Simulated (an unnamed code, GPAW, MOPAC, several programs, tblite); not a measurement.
**Many methods on one cell: SnFCl (Janus 2H monolayer)**

SnFCl (Janus 2H monolayer), relaxed with r2SCAN in the unnamed code, was computed with several methods. In-plane lattice: a = 3.802 Å, b = 3.802 Å, γ = 120.0°; thickness between the outer nuclei 2.93 Å. Sn has 3 F at 2.46 Å and 3 Cl at 2.86 Å; F has 3 Sn at 2.46 Å and 1 Cl at 2.93 Å; Cl has 3 Sn at 2.86 Å and 1 F at 2.93 Å. No spin polarisation. The prototype was imposed, so other structures may be more stable.

```
Sn F Cl
1.0
     3.80193    0.00000    0.00000
    -1.90096    3.29257    0.00000
     0.00000    0.00000   29.21361
Sn F Cl
1 1 1
Cartesian
  0.0000 2.1950 9.2423
  1.9010 1.0975 10.3420
  1.9010 1.0975 7.4157
```
Two periodic directions, a and b.

Gaps and times are for a single point on this cell. Times are rough, from shared hosts (Arm Neoverse V1), and each method has its own mesh and cell size. PM6 (MOPAC), PM7 (MOPAC), GFN1-xTB (tblite), GFN2-xTB (tblite) treat a cluster of cells at its zone centre, which samples few k points: where these miss a band edge, the gap comes out too large for that reason alone. Gaps from k meshes are read at a limited set of points (mesh, symmetry points, PBE's band edges), so each method's own least gap may be somewhat smaller. xTB and the PM methods were fitted mostly to molecules, and can miss a solid's gap by electronvolts. Minimal bases can be far off for gaps. GLLB-SC's gap includes the derivative discontinuity. d marks a direct gap, i an indirect one (no mark: not told apart).

| method | kind | gap (eV) | atoms computed | processor time |
| --- | --- | --- | --- | --- |
| PM7 (MOPAC) | semi-empirical | 6.92 | 27 | – |
| PM6 (MOPAC) | semi-empirical | 6.89 | 27 | – |
| GFN1-xTB (tblite) | tight binding | 4.71 | 27 | – |
| GFN2-xTB (tblite) | tight binding | 4.00 | 27 | – |
| light PBE (260 eV and a coarse mesh) | light plane-wave | 2.64 i | 3 | 5.5 s |
| PBE/single zeta (GPAW) | small basis | 2.56 i | 3 | – |
| PBE | semilocal | 2.61 i | 3 | 20 s |
| r2SCAN | semilocal | 2.82 i | 3 | 52 s |
| GLLB-SC (GPAW) | model potential | 4.33 | 3 | – |

Against r2SCAN (2.82 eV) and with closed or daggered gaps left aside, the nearest gap at the points sampled is that of light PBE (260 eV and a coarse mesh) (-0.18 eV) and the farthest that of PM7 (MOPAC) (+4.10 eV). r2SCAN is only a yardstick of convenience: semilocal gaps usually lie below measured ones, which GLLB-SC and hybrids aim to mend.

No spin-orbit coupling is included; it can move band edges with weight on the heavy atoms by tenths of an eV.
